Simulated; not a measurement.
An ordered 4-atom cell of NaSbSe2 on the rocksalt lattice (R-3m), relaxed with r2SCAN, was run under altered settings. All numbers are computed, without spin polarisation but where a row says otherwise.

```
CELL_PARAMETERS angstrom
2.06244 1.19075 7.02045
-2.06244 1.19075 7.02045
0.00000 -2.38150 7.02045
ATOMIC_POSITIONS crystal
Na 0.00000 0.00000 0.00000
Sb 0.50000 0.50000 0.50000
Se 0.24484 0.24484 0.24484
Se 0.75516 0.75516 0.75516
```

The base run's other keys:
```yaml
kpoints:
  mp_grid: { grid: [6, 6, 6] }
hamiltonian:
  xc: r2scan
scf:
  occupations: { method: fixed }
  n_extra_bands: 5
```

It takes 6 iterations with 2617 plane waves at 500 eV and 32 k points, and leaves a mean stress of -0.04 GPa. The gap over this mesh is 0.924 eV.

Outcomes, with energy and stress as changes against the base:
```tsv
setting	outcome	ΔF (meV/atom)	Δ mean stress (GPa)	gap on the mesh (eV)	iterations
scf.eigensolver.kind: dense	refused	–	–	–	–
scf.mixing.beta: 1.9	refused	–	–	–	–
basis.ecutwfc: 750	converged	-0.4	0.00	0.924	6
scf.max_iter: 3	not converged	–	–	–	3
hamiltonian.dispersion: d4	converged	-101	-0.58	0.924	6
basis.ecutwfc: 500	converged	0.0	0.00	0.924	6
scf.n_extra_bands: 0	converged	0.0	0.00	0.924	7
scf.mixing.beta: 0.05	converged	0.0	0.00	0.924	7
kpoints.mp_grid.grid: [1, 1, 1]	converged	+2549	+22.58	2.359	9
magnetization.initial_magnetization: 6.0	refused	–	–	–	–
hamiltonian.xc: pw91	refused	–	–	–	–
hamiltonian.xc: lda (cutoff then 420 eV)	converged	–	-2.55	0.543	7
```
A dash marks a value that wasn't obtained or can't be compared. Stress is positive in compression.

- scf.eigensolver.kind: dense. The input is refused before any iteration. Error: memory limit exceeded: the `scf loop` phase needs 6.20 GiB against the run's memory maximum of 3.60 GiB; largest carriers: dense eigenproblem matrices 3.29 GiB, dense eigenproblem work in flight 2.14 GiB, unmodelled-tail allowance 0.36 GiB, projector tables 0.13 GiB, ion tables 0.11 GiB […]
- scf.mixing.beta: 1.9. The program doesn't start. Error: invalid value for `scf.mixing.beta`: must be finite and in (0, 1]; got 1.9
- scf.max_iter: 3. The calculation stopped without meeting its thresholds. It stopped after 3 iterations; the base needs 6. Nothing that it printed is a property of the solid. Error: did not converge after 3 iterations: dr2 = 6.27e-4 (threshold 1.00e-7), under the density mixer `msr1`, which `scf.mixing.algorithm: auto` chose by the deck's other keys (type `scf.mixing.algorithm: msr1` to keep it) […]
- hamiltonian.dispersion: d4. The free energy moves by -101 meV an atom, the mean stress by -0.58 GPa and the gap on the mesh by 0.000 eV (to 0.924). A pairwise correction adds to energy, forces and stress and leaves the bands alone.
- kpoints.mp_grid.grid: [1, 1, 1]. The free energy moves by +2549 meV an atom, the mean stress by +22.58 GPa and the gap on the mesh by +1.435 eV (to 2.359). The gap changes mostly because other points are sampled; a mesh that misses a band edge overestimates it. The mesh is too coarse.
- magnetization.initial_magnetization: 6.0. It is rejected at once. Error: inconsistent input (scf.occupations.method, magnetization): a σ = 0 step fill (method: fixed, or a smearing width below the step floor) with no hard lock on the total moment puts the same N_el/2 bands in each spin channel, which gives a total moment of zero, but the starting moments sum to +6.0000 μB […]
- hamiltonian.xc: pw91. It is rejected at once. Error: YAML parse error: line 14 column 7: hamiltonian.xc: unknown variant `pw91`, expected one of […]
- hamiltonian.xc: lda. The cutoff follows the functional, from 500 to 420 eV. The mean stress moves by -2.55 GPa and the gap on the mesh by -0.381 eV (to 0.543). It's another functional on the same cell, so totals aren't comparable.

Within 1 meV an atom, 0.1 GPa and 0.005 eV of the base stay: basis.ecutwfc: 750; basis.ecutwfc: 500; scf.n_extra_bands: 0; scf.mixing.beta: 0.05.

No spin-orbit coupling is included; it can move band edges with weight on the heavy atoms by tenths of an eV.
